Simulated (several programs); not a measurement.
## Many methods on one cell: PdS2 (1T monolayer)

PdS2 (1T monolayer), relaxed with r2SCAN in the unnamed code, was computed with several methods. In-plane lattice: a = 3.513 Å, b = 3.513 Å, γ = 120.0°; thickness between the outer nuclei 2.51 Å. Pd has 6 S at 2.39 Å; S has 3 Pd at 2.39 Å. Simulation only: spin-unpolarised, and no claim that this is the phase found in nature.

```yaml
crystal:
  lattice:
    - [3.51330, 0.00000, 0.00000]
    - [-1.75665, 3.04261, 0.00000]
    - [0.00000, 0.00000, 29.74127]
  atoms:
    - { symbol: Pd, position: [0.00000, 0.00000, 0.30261] }
    - { symbol: S, position: [0.33333, 0.66667, 0.34482] }
    - { symbol: S, position: [0.66667, 0.33333, 0.26040] }
```
Two periodic directions, a and b.

Gaps and times are for a single point on this cell. Times are rough, from shared hosts (AMD EPYC 7R13 Processor; Arm Neoverse N1; NVIDIA H100 80GB HBM3), and each method has its own mesh and cell size. PM6 (MOPAC), PM7 (MOPAC), GFN1-xTB (tblite), GFN2-xTB (tblite) treat a cluster of cells at its zone centre, which samples few k points: where these miss a band edge, the gap comes out too large for that reason alone. Gaps from k meshes are read at a limited set of points (mesh, symmetry points, PBE's band edges), so each method's own least gap may be somewhat smaller. xTB and the PM methods were fitted mostly to molecules, and can miss a solid's gap by electronvolts. Minimal bases can be far off for gaps. Times of the plane-wave ladder aren't listed, since it ran on unlike processors and cards. d marks a direct gap, i an indirect one (no mark: not told apart), a dash a value that wasn't computed or didn't pass its checks.

```
                              method              kind  gap (eV)  atoms computed  processor time
                   GFN1-xTB (tblite)     tight binding      1.52         cluster               –
                   GFN2-xTB (tblite)     tight binding      1.24         cluster               –
light PBE (260 eV and a coarse mesh)  light plane-wave    1.18 i               3             5 s
                                 LDA         semilocal    1.15 i               3               –
                                 PBE         semilocal    1.22 i               3               –
                             PBE+SOC         semilocal    1.17 i               3               –
                         PM6 (MOPAC)    semi-empirical      5.06         cluster               –
                         PM7 (MOPAC)    semi-empirical      4.09         cluster               –
              PBE/single zeta (GPAW)       small basis    1.04 i               3               –
                             LC-ωPBE            hybrid    6.15 i               3               –
                              r2SCAN         semilocal    1.38 i               3               –
                             r2SCANh            hybrid    1.82 i               3               –
                                PBE0            hybrid    2.42 i               3               –
                               HSE06            hybrid    1.79 i               3               –
                           HSE06+SOC            hybrid    1.74 i               3               –
```

Against HSE06 (1.79 eV) and with closed or daggered gaps left aside, the nearest gap at the points sampled is that of r2SCANh (+0.03 eV) and the farthest that of LC-ωPBE (+4.36 eV). HSE06 is only a yardstick of convenience, and nearness to it can be luck.

Runs without a result: GLLB-SC (GPAW) (single point, out of time).

Only the rows marked +SOC include spin-orbit coupling.
